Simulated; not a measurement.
# ThSb (rocksalt): equation of state and elastic constants

The task here is to estimate one member of a computed series from the others.

Method: DFT r²SCAN, scalar-relativistic, plane waves, PAW.

### Starting point

The structure is cubic, space group Fm-3m (No. 225). The conventional cell has a = 6.375 Å, b = 6.375 Å, c = 6.375 Å, α = 90.00°, β = 90.00°, γ = 90.00°. Around Th (site symmetry m-3m) lie 6 Sb at 3.19 Å. Sb (site symmetry m-3m) is surrounded by 6 Th at 3.19 Å.

Coordinates:

```cif
data_structure
_symmetry_space_group_name_H-M 'P 1'
_symmetry_Int_Tables_number 1
_cell_length_a 4.5077
_cell_length_b 4.5077
_cell_length_c 4.5077
_cell_angle_alpha 60.000
_cell_angle_beta 60.000
_cell_angle_gamma 60.000
_cell_volume 64.77
loop_
_atom_site_label
_atom_site_type_symbol
_atom_site_fract_x
_atom_site_fract_y
_atom_site_fract_z
_atom_site_occupancy
Th1 Th 0.50000 0.50000 0.50000 1
Sb1 Sb 0.00000 0.00000 0.00000 1
```

An earlier run at r²SCAN left this cell at 32.384 Å³/atom and 0.00 GPa (10×10×10 mesh).

Volume factors to run: 0.980, 1.020, 0.960, 1.040, 1.070.

The first run:

The input, input.yaml:

```yaml
crystal:
  lattice:
    - [0.0, 3.1660576604, 3.1660576604]
    - [3.1660576604, 0.0, 3.1660576604]
    - [3.1660576604, 3.1660576604, 0.0]
  atoms:
    - { symbol: Th, position: [0.5, 0.5, 0.5] }
    - { symbol: Sb, position: [0.0, 0.0, 0.0] }
basis:
  ecutwfc: 500
  ecutrho_ratio: 4
kpoints:
  mp_grid: { grid: [10, 10, 10] }
hamiltonian:
  xc: r2scan
scf:
  occupations: { method: gaussian, width: 0.05 }
output:
  forces: true
  stress: true
  eigenvalues: true
```

On the command line:

```sh
dft run input.yaml --threads 2 --pin off --max-ram 2662MiB --backend cpu --events-out ev --progress --plain --runs-dir out
```

Among the steps run: Volume × 0.980; Volume × 1.020; Volume × 0.960; Scaling the volume by 1.040; Volume × 1.070.

One of the session's tables, all rows but one given; the rest of the session is left out.

It belongs to the step «The fit». 

| volume (Å³/atom) | energy (meV/atom) | pressure (GPa) |
| --- | --- | --- |
| 31.089 | 14.41 | 3.71 |
| 31.736 | 3.45 | 1.76 |
| 32.384 | 0.00 | 0.00 |
| 33.032 | ? | ? |
| 33.679 | 12.63 | -3.00 |
| 34.651 | 36.69 | -4.87 |

Q: Estimate the row for volume (Å³/atom) = 33.032 from the others.

Worked estimate for «energy (meV/atom)». A straight line through the neighbours (32.384, 0.00) and (33.679, 12.63) gives 0.00 + (12.63 − 0.00) × (33.032 − 32.384) / (33.679 − 32.384) = 6.32; a parabola fitted to 4 rows on both sides gives 3.41.

**Answer.** energy (meV/atom): 3.29; pressure (GPa): -1.58. In «energy (meV/atom)» the line misses by +3.03 and the parabola by +0.12.

Wall-clock times with 2 atoms in the input, where recorded: r2SCAN single point (6 runs), 2.2 to 10 s each; r2SCAN elastic-constant run, 29 s. They ran on 2 threads (processor not recorded). Each time covers all that its run computed. The program was a development build.
